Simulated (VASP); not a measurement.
# HCl: convergence, self-consistent run

HCl, molecule in box, 2 atoms in the cell. RPBE; PAW potentials Cl, H (PBE set). VASP 6.6.1.

Wanted: levels at the zone centre within 0.003 eV.

What the run is for: levels.

Levels at the zone centre: counted from the valence top at that point.

POSCAR:
```
HCl
1.0
   11.0000000000      0.0000000000      0.0000000000
    0.0000000000     10.0000000000      0.0000000000
    0.0000000000      0.0000000000     10.0000000000
Cl H
1 1
Direct
    0.5508181800      0.4842500000      0.5314800000
    0.4515454500      0.5199500000      0.4753200000
```

The series start from Plane-wave cutoff (eV): 340; Precision mode (PREC): Accurate; Electronic threshold (eV): 1e-6; Bands in all (NBANDS): 14; Aspherical gradient terms in the spheres (LASPH): yes; Projection operators (LREAL): Auto, ROPT -0.00025; Electronic algorithm: ALGO=Normal; Delay and inner steps: defaults; Placing of the Fermi level (EFERMI): EFERMI=MIDGAP; Density mixing: defaults. Each series keeps the choices made before it, and each single choice may use up half of a tolerance.

## Plane-wave cutoff (eV)

| Plane-wave cutoff (eV) | Levels at the zone centre, largest deviation (eV) | SCF iterations | Time (s) |
|---|---|---|---|
| 260 | 0.0029 | 21 | 16 |
| 300 | 0.0047 | 21 | 16 |
| 340 | 0.0042 | 21 | 22 |
| 390 | 0.0028 | 21 | 25 |
| 470 | 0.0008 | 21 | 36 |
| 590 (reference) | 0.0000 | 21 | 74 |

Chosen: 470, the loosest value from which every tighter one stays within half of the tolerance.

## Precision mode (PREC)

| Precision mode (PREC) | Levels at the zone centre, largest deviation (eV) | SCF iterations | Time (s) |
|---|---|---|---|
| SingleN | 0.0055 | 21 | 12 |
| Normal | 0.0003 | 21 | 30 |
| Accurate (reference) | 0.0000 | 21 | 36 |

Chosen: Normal.

## Electronic threshold (eV)

| Electronic threshold (eV) | Levels at the zone centre, largest deviation (eV) | SCF iterations | Time (s) |
|---|---|---|---|
| 0.001 | 0.0095 | 13 | 14 |
| 0.0001 | 0.0051 | 17 | 21 |
| 1e-5 | 0.0008 | 19 | 17 |
| 1e-6 | 0.0013 | 21 | 30 |
| 1e-7 | 0.0000 | 26 | 30 |
| 1e-8 (reference) | 0.0000 | 28 | 33 |

Chosen: 1e-5.

## Bands in all (NBANDS)

| Bands in all (NBANDS) | Levels at the zone centre, largest deviation (eV) | SCF iterations | Time (s) |
|---|---|---|---|
| 5 | 0.0001 | 18 | 16 |
| 6 | 0.0003 | 19 | 18 |
| 8 | 0.0003 | 19 | 22 |
| 10 | 0.0000 | 19 | 14 |
| 14 | 0.0008 | 19 | 17 |
| 24 (reference) | 0.0000 | 19 | 18 |

Chosen: 5.

## Aspherical gradient terms in the spheres (LASPH)

| Aspherical gradient terms in the spheres (LASPH) | Levels at the zone centre, largest deviation (eV) | SCF iterations | Time (s) |
|---|---|---|---|
| yes | 0.0000 | 18 | 16 |
| no | 0.0145 | 18 | 12 |

Chosen: yes; no other choice that stays within half of the tolerance saves 30 % of the time.

## Projection operators (LREAL)

| Projection operators (LREAL) | Levels at the zone centre, largest deviation (eV) | SCF iterations | Time (s) |
|---|---|---|---|
| Auto, ROPT -0.005 | 0.0002 | 18 | 13 |
| Auto, ROPT -0.002 | 0.0006 | 18 | 12 |
| Auto, ROPT -0.001 | 0.0006 | 18 | 12 |
| Auto, ROPT -0.0005 | 0.0001 | 18 | 12 |
| Auto, ROPT -0.00025 | 0.0001 | 18 | 16 |
| Auto, ROPT -0.0001 | 0.0001 | 18 | 13 |
| False (reference) | 0.0000 | 18 | 12 |

Chosen: Auto, ROPT -0.005.

## Electronic algorithm

| Electronic algorithm | Levels at the zone centre, largest deviation (eV) | SCF iterations | Time (s) |
|---|---|---|---|
| ALGO=Normal | 0.0000 | 18 | 13 |
| ALGO=Fast | 0.0002 | 19 | 14 |
| ALGO=VeryFast | 0.0005 | 27 | 13 |
| ALGO=All ISEARCH=1 | 0.0023 | 14 | 14 |
| ALGO=All ISEARCH=0 | 0.0023 | 14 | 15 |
| ALGO=Damped TIME=0.4 | 0.0017 | 27 | 16 |
| ALGO=Damped TIME=0.1 | 0.0019 | 50 | 27 |

Chosen: ALGO=Normal.

All of these runs have EDIFF = 1e-5, as chosen above, so part of the differences may be unfinished self-consistency or another electronic state.

## Delay and inner steps

| Delay and inner steps | Levels at the zone centre, largest deviation (eV) | SCF iterations | Time (s) |
|---|---|---|---|
| defaults | 0.0000 | 18 | 13 |
| NELMDL=-2 | 0.0023 | 22 | 22 |
| NELMDL=-8 | 0.0001 | 21 | 12 |
| NELMDL=-12 | 0.0001 | 25 | 12 |
| NRMM=2 | 0.0009 | 20 | 13 |
| NRMM=6 | 0.0000 | 18 | 11 |
| WEIMIN=0.001 | 0.0000 | 18 | 12 |

Chosen: defaults.

## Placing of the Fermi level (EFERMI)

| Placing of the Fermi level (EFERMI) | Levels at the zone centre, largest deviation (eV) | SCF iterations | Time (s) |
|---|---|---|---|
| EFERMI=MIDGAP | 0.0000 | 18 | 13 |
| EFERMI=LEGACY | 0.0000 | 18 | 12 |

Chosen: EFERMI=MIDGAP.

## Density mixing

| Density mixing | Levels at the zone centre, largest deviation (eV) | SCF iterations | Time (s) |
|---|---|---|---|
| defaults | 0.0000 | 18 | 13 |
| AMIN=0.01 | 0.0003 | 18 | 12 |
| AMIX=0.2 AMIN=0.01 | 0.0004 | 21 | 14 |
| BMIX=3.0 AMIN=0.01 | 0.0002 | 34 | 22 |
| AMIX=0.1 BMIX=0.0001 | 0.0019 | 12 | 7.9 |
| AMIX=0.2 | 0.0005 | 19 | 12 |
| INIMIX=0 | 0.0001 | 12 | 8.0 |
| AMIX=0.8 | 0.0025 | 16 | 10 |

Chosen: INIMIX=0, the fastest of those that stay within half of the tolerance.

All of these runs have EDIFF = 1e-5, as chosen above, so part of the differences may be unfinished self-consistency or another electronic state.

## All choices together

| Input | Levels at the zone centre, largest deviation (eV) | Time (s) |
|---|---|---|
| the program's defaults (naive) | 0.0142 | 4.7 |
| chosen settings | 0.0019 | 8.0 |
| reference settings throughout | 0.0000 | 70 |

The tolerance is met.

Values of the reference run: Levels at the zone centre: -0.0004, 0, 6.787 eV from the valence top at Gamma.

## The input

INCAR:
```
SYSTEM = HCl
  GGA = RP
  ISMEAR = 0
  SIGMA = 0.03
  LWAVE = .FALSE.
  LCHARG = .FALSE.
  ISIF = 0
  PREC = Normal
  LASPH = .TRUE.
  LREAL = Auto
  ALGO = Normal
  EDIFF = 1E-5
  NELM = 120
  GGA_COMPAT = .FALSE.
  ENCUT = 470
  EFERMI = MIDGAP
  NBANDS = 5
  ROPT = -0.005 -0.005
  INIMIX = 0
```

KPOINTS:
```
k-points
0
Gamma
  1 1 1
```

Commands:
```
cat potpaw_PBE.64/Cl/POTCAR potpaw_PBE.64/H/POTCAR > POTCAR
mpirun -np 1 vasp_gam > vasp.out
```

The chosen input took VASP 6.6.1 8.0 s on 1 core (Intel Xeon Platinum 8559C (Emerald Rapids)), a shared host.

## An input that fails: cutoff far too low

It runs to its end, but against the unchanged starting input it is off by 0.2259 eV in the levels at the zone centre.

Changes against the starting input:
```
- NELM = 120
- ENCUT = 340
+ NELM = 78
+ ENCUT = 90
```
